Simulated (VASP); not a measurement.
# Cu₈Au₇: saddle point by the improved dimer method

Cu₈Au₇, defect, 15 atoms in the cell. PBE, improved dimer method; PAW potentials Au, Cu (PBE set).

Path: a Au atom hops into a neighbouring Au vacancy; Atoms free in the vibrations (from 0): 1, 7, 8, 11, 12.

## Input

INCAR.step1:
```
SYSTEM = Cu8Au7
  ALGO = Normal
  EDIFF = 1E-7
  EDIFFG = -0.005
  ENCUT = 300
  IBRION = 2
  ISIF = 2
  ISMEAR = 1
  ISYM = 0
  KPAR = 8
  LASPH = .TRUE.
  LCHARG = .FALSE.
  LREAL = .FALSE.
  LWAVE = .FALSE.
  NELM = 100
  NSW = 100
  POTIM = 0.5
  PREC = Accurate
  SIGMA = 0.1
```

INCAR.step2, as INCAR.step1 but for:
```
- EDIFF = 1E-7
- EDIFFG = -0.005
+ EDIFF = 1E-6
+ EDIFFG = -0.02
```

INCAR.step3, as INCAR.step2 but for:
```
- IBRION = 2
- ISIF = 2
- NSW = 100
- POTIM = 0.5
+ IBRION = 44
+ NSW = 600
```

INCAR.step4, as INCAR.step3 but for:
```
- EDIFF = 1E-6
- EDIFFG = -0.02
- IBRION = 44
- NSW = 600
+ EDIFF = 1E-7
+ IBRION = 5
+ NFREE = 2
+ NSW = 1
+ POTIM = 0.015
```

KPOINTS:
```
k-points
0
Gamma
  3 3 3
```

POSCAR.step1:
```
Cu8Au7
1.0
    5.6214989104      0.0000000000      0.0000000000
    0.0000000000      5.6214989104      0.0000000000
    0.0000000000      0.0000000000      7.3700000000
Au Cu
7 8
Direct
    0.0000000000      0.0000000000      0.5000000000
    0.0000000000      0.5000000000      0.0000000000
    0.0000000000      0.5000000000      0.5000000000
    0.5000000000      0.0000000000      0.0000000000
    0.5000000000      0.0000000000      0.5000000000
    0.5000000000      0.5000000000      0.0000000000
    0.5000000000      0.5000000000      0.5000000000
    0.2500000000      0.2500000000      0.2500000000
    0.2500000000      0.2500000000      0.7500000000
    0.2500000000      0.7500000000      0.2500000000
    0.2500000000      0.7500000000      0.7500000000
    0.7500000000      0.2500000000      0.2500000000
    0.7500000000      0.2500000000      0.7500000000
    0.7500000000      0.7500000000      0.2500000000
    0.7500000000      0.7500000000      0.7500000000
```

POSCAR.step2:
```
Cu8Au7
1.0
    5.6214989104      0.0000000000      0.0000000000
    0.0000000000      5.6214989104      0.0000000000
    0.0000000000      0.0000000000      7.3700000000
Au Cu
7 8
Direct
    0.0000000000      0.0000000000      0.5000000000
    0.0000000000      0.0000000000      0.0000000000
    0.0000000000      0.5000000000      0.5000000000
    0.5000000000      0.0000000000      0.0000000000
    0.5000000000      0.0000000000      0.5000000000
    0.5000000000      0.5000000000      0.0000000000
    0.5000000000      0.5000000000      0.5000000000
    0.2500000000      0.2500000000      0.2500000000
    0.2500000000      0.2500000000      0.7500000000
    0.2500000000      0.7500000000      0.2500000000
    0.2500000000      0.7500000000      0.7500000000
    0.7500000000      0.2500000000      0.2500000000
    0.7500000000      0.2500000000      0.7500000000
    0.7500000000      0.7500000000      0.2500000000
    0.7500000000      0.7500000000      0.7500000000
```

POSCAR.step3:
```
Cu8Au7                                  
1.0
    5.6214989104      0.0000000000      0.0000000000
    0.0000000000      5.6214989104      0.0000000000
    0.0000000000      0.0000000000      7.3700000000
Au Cu
7 8
Direct
    1.0072633509      0.0072516429      0.5010978939
    0.9983012025      0.2656402907      0.9995203320
    0.9928158107      0.5172880351      0.4976152127
    0.5116792434      0.0171797656      0.9990420209
    0.4989860522      0.0125414002      0.4971262497
    0.4984664172      0.5197442263      0.9993518095
    0.5033941430      0.5188994230      0.5000554656
    0.2610943935      0.2709432590      0.2530585526
    0.2549513100      0.2709276348      0.7508136533
    0.2412348986      0.7624695712      0.2449000759
    0.2390406249      0.7622970274      0.7602128267
    0.7464619995      0.2693291566      0.2562659419
    0.7343260890      0.2726384134      0.7429452414
    0.7518720257      0.7643191070      0.2440856354
    0.7562257006      0.7595044578      0.7578902401

    0.0000032051      0.0688126754     -0.0000010066
    0.0000040530     -0.9633513790      0.0000038106
    0.0000052434      0.0688100290     -0.0000028050
   -0.0000010828      0.0688127033      0.0000031331
   -0.0000041479      0.0688124616     -0.0000020244
   -0.0000031641      0.0688088242      0.0000032332
   -0.0000049905      0.0688108973     -0.0000024259
   -0.0000143005      0.0954206577      0.0000206054
   -0.0000175537      0.0954230019     -0.0000069642
   -0.0000123534      0.0422000178      0.0000076371
   -0.0000168097      0.0421991349     -0.0000236657
    0.0000128340      0.0954199231      0.0000228276
    0.0000175958      0.0954219572     -0.0000061121
    0.0000135662      0.0422005497      0.0000057013
    0.0000179051      0.0421985459     -0.0000219442
```

POSCAR.step4:
```
Cu8Au7
1.0
    5.6214989104      0.0000000000      0.0000000000
    0.0000000000      5.6214989104      0.0000000000
    0.0000000000      0.0000000000      7.3700000000
Au Cu
7 8
Selective dynamics
Direct
    0.9998279778      0.0117185076      0.5009047794  F F F
    0.9995054849      0.2662505792      0.0001941621  T T T
    0.9997663093      0.5203718517      0.4997015615  F F F
    0.5012805961      0.0156450814      0.9997101915  F F F
    0.4998531683      0.0038562029      0.5009413970  F F F
    0.4989273414      0.5166921932      0.0008944290  F F F
    0.4994946611      0.5277039241      0.4995401793  F F F
    0.2668345990      0.2649620071      0.2669258234  T T T
    0.2669122518      0.2669715785      0.7336688885  T T T
    0.2353936876      0.7672978694      0.2323130324  F F F
    0.2355574042      0.7659236423      0.7681943295  F F F
    0.7327415987      0.2654176504      0.2672424462  T T T
    0.7325995505      0.2673620864      0.7333992900  T T T
    0.7637540637      0.7660785368      0.2326753845  F F F
    0.7636645677      0.7647217001      0.7676752572  F F F
```

POSCAR.step5:
```
Cu8Au7
1.0
    5.6214989104      0.0000000000      0.0000000000
    0.0000000000      5.6214989104      0.0000000000
    0.0000000000      0.0000000000      7.3700000000
Au Cu
7 8
Selective dynamics
Direct
    0.9999986172      0.0000032531      0.5000021256  F F F
    0.9999980790      0.5000003803      0.9999969031  T T T
    0.9999984125      0.4999965311      0.5000024892  F F F
    0.5000005980      0.0000032745      0.9999968593  F F F
    0.5000013211      0.0000030975      0.5000024835  F F F
    0.5000016756      0.4999966520      0.9999970915  F F F
    0.5000014098      0.4999964890      0.5000026648  F F F
    0.2435585807      0.2435581692      0.2434114036  T T T
    0.2435587256      0.2435582978      0.7565827792  T T T
    0.2435574874      0.7564423980      0.2434137531  F F F
    0.2435582917      0.7564415029      0.7565859852  F F F
    0.7564419542      0.2435579954      0.2434138935  T T T
    0.7564408895      0.2435588313      0.7565858500  T T T
    0.7564424912      0.7564420237      0.2434166646  F F F
    0.7564414664      0.7564411042      0.7565890538  F F F
```

Commands (each step's output is kept before the next begins):
```
cat potpaw_PBE.64/Au/POTCAR potpaw_PBE.64/Cu/POTCAR > POTCAR
cp INCAR.step1 INCAR
cp POSCAR.step1 POSCAR
mpirun -np 8 vasp_std > vasp.out
cp INCAR.step2 INCAR
cp POSCAR.step2 POSCAR
mpirun -np 8 vasp_std > vasp.out
# the block under the positions in POSCAR is the starting axis: the straight line between the two relaxed ends
cp INCAR.step3 INCAR
cp POSCAR.step3 POSCAR
mpirun -np 8 vasp_std > vasp.out
# POSCAR: the saddle point
cp INCAR.step4 INCAR
cp POSCAR.step4 POSCAR
mpirun -np 8 vasp_std > vasp.out
# POSCAR: the relaxed minimum
cp POSCAR.step5 POSCAR
mpirun -np 8 vasp_std > vasp.out
```

## Result

- Barrier (eV): 1.130
- Barrier with zero-point energies (eV): 1.140
- Imaginary frequency (cm⁻¹): 62
- Imaginary modes at the saddle: 1
- Attempt frequency (THz): 0.7
- Force evaluations of the dimer: 44
- Largest force left (eV/Å): 0.0156

Vibrations (cm⁻¹; a negative value is imaginary):

| Mode | Minimum | Saddle |
|---|---|---|
| 1 | 174 | 245 |
| 2 | 170 | 228 |
| 3 | 169 | 227 |
| 4 | 161 | 212 |
| 5 | 157 | 162 |
| 6 | 155 | 159 |
| 7 | 140 | 129 |
| 8 | 133 | 125 |
| 9 | 118 | 123 |
| 10 | 117 | 122 |
| 11 | 114 | 119 |
| 12 | 104 | 115 |
| 13 | 98 | 85 |
| 14 | 83 | 69 |
| 15 | 69 | -62 |

Harmonic rate, classical:

| Temperature (K) | Jumps per second |
|---|---|
| 300 | 7.7e-08 |
| 600 | 2.4e+02 |
| 900 | 3.5e+05 |

The cell is AuCu (16 atoms) with one Au atom missing.

Limits: the cell holds 15 atoms, so the vacancy or interstitial meets its own images and the barrier isn't that of a lone defect; the attempt frequency counts five atoms alone, the hopping one and four around it, while all others are held.

VASP 6.6.1 took 1874 s on 8 cores (AMD EPYC 7R13 (Zen 3)), a shared host.
